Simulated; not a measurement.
Level of theory: DFT PBE, scalar-relativistic, plane waves, PAW. Cutoff 420 eV, Γ-centred meshes of about 0.25 Å⁻¹ or finer for metals and 0.3 Å⁻¹ for insulators (2π included), Gaussian smearing. No spin polarisation.

These are static total energies at zero pressure.

Two relaxed structures of As3Se:

A.

```
As Se
1.0
     3.79954    0.00000    0.00000
     0.00000    5.54996    0.00000
     0.00000    0.00000    4.15193
As Se
3 1
Cartesian
  1.8998 2.7750 2.5870
  0.0000 2.7750 0.9194
  1.8998 0.0000 2.7799
  0.0000 0.0000 0.6889
```

B.

```
As Se
1.0
     7.40205    0.00000    0.00000
    -3.70102    6.41036    0.00000
     0.00000    0.00000    4.25602
As Se
6 2
Direct
  0.15471 0.30943 0.17516
  0.15471 0.84529 0.17516
  0.69057 0.84529 0.17516
  0.84529 0.15471 0.82484
  0.84529 0.69057 0.82484
  0.30943 0.15471 0.82484
  0.33333 0.66667 0.86255
  0.66667 0.33333 0.13745
```

**Question.** Which is lower in energy, and by how much?

**Answer.** B is lower, by 15 meV/atom. A has space group Pmm2 (No. 25), 21.9 Å³/atom and no gap on its mesh; B has space group P-3m1 (No. 164), 25.2 Å³/atom and no gap. Counting As atoms around Se (those within 1.25 times the shortest such distance or 1.15 times the sum of covalent radii), A has Se 6 and B has Se 3. A holds As–As chains (shortest 2.53 Å); B holds As–As units of three or more atoms (shortest 2.48 Å). Even the lower one lies +0.08 eV/atom against the reference forms of the elements (uncorrected), so neither is stable at this level. Both come from trial cells of a structure search, whose lowest cell (P2_1/m, 23.3 Å³/atom) lies 38 meV/atom below the lower of the two.

The k mesh leaves some 4 meV/atom of noise in the energy of each metallic cell. Weakly bound directions are ill-defined at this level, which has no dispersion term (P-3m1), and this can change margins and order among such cells. The zero gap of P-3m1 may come from the functional, which often closes small gaps, or the cell may be a true semimetal. In Pmm2 an odd number of electrons in the primitive cell allows no gap without spin; a larger cell or a magnetic state could open one. Cells relaxed within their symmetry can be saddle points. Some candidate types were left out of the draw beforehand, so a known form may be missing.

Timing: 3 of the runs behind this (PBE cell relaxation; inputs of 4 to 8 atoms) needed 4 to 8.9 min of wall time each, on 1 to 4 threads of AMD EPYC 7571. Launch command of the longest: `dft run input.yaml --threads 1 --pin off --max-ram 2560MiB --backend cpu --events-out ev --progress --plain --runs-dir out`. The hosts were shared with other jobs. The program was a development build.
